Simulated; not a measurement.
Crystal: AlP.

```
Al P
1.0
     3.55923    0.00000    0.00000
     0.00000    3.55923    0.00000
     0.00000    0.00000    3.55923
Al P
1 1
Direct
  0.50000 0.50000 0.50000
  0.00000 0.00000 0.00000
```

The cell was built by a generator and needn't be a form met in nature.

| Item | Value |
| --- | --- |
| Program | unnamed code |
| Task | relaxation of cell and atoms |
| Functional | revPBE |
| Dispersion | D3(BJ) |
| Potentials or basis | built-in PAW |
| Cutoff | 420 eV (not typed: the program's choice for these potentials) |
| k mesh | 8 × 8 × 8 |
| Occupations | fermi-dirac, width 0.05 eV |
| Spin | no spin polarisation |

At the start: volume 22.54 Å³/atom.

**Question.** Where does the relaxation end?

**Answer.** It ends after 6 steps and the volume is 13.97 Å³/atom (-38.0 %); space group Pm-3m (No. 221, to 0.05 Å).

Step by step:
```tsv
step	energy change (eV)	largest force (eV/Å)	volume (Å³)
1	0.0000	0.0000	45.09
2	-0.6997	0.0000	38.81
3	-1.2584	0.0000	33.14
4	-1.5033	0.0000	28.06
5	-1.5035	0.0000	27.95
6	-1.5026	0.0000	27.95
```

Final structure:
```
Al P
1.0
     3.03473    0.00000    0.00000
     0.00000    3.03473    0.00000
     0.00000    0.00000    3.03473
Al P
1 1
Direct
  0.50000 0.50000 0.50000
  0.00000 0.00000 0.00000
```

Caveat: the volume moved by over 15 %; the plane-wave basis is chosen anew once the cell has moved, so the energies of steps on either side of that aren't comparable; pairwise dispersion overbinds metals, which lowers pressure and volume; the PAW data sets come from PBE, with cores solved anew for the run's functional, which leaves a small shift of forces and pressure.

Timing: the revPBE+D3(BJ) cell relaxation behind this (2 atoms in its input) took 5.6 s (wall time) on 2 threads of Intel Xeon at 2.7 GHz, with a peak memory of 0.33 GiB. The command was `dft run input.yaml --threads 2 --pin off --max-ram 5632MiB --backend cpu --events-out ev --progress --plain --runs-dir out`. The host was shared, and the program was a development build.
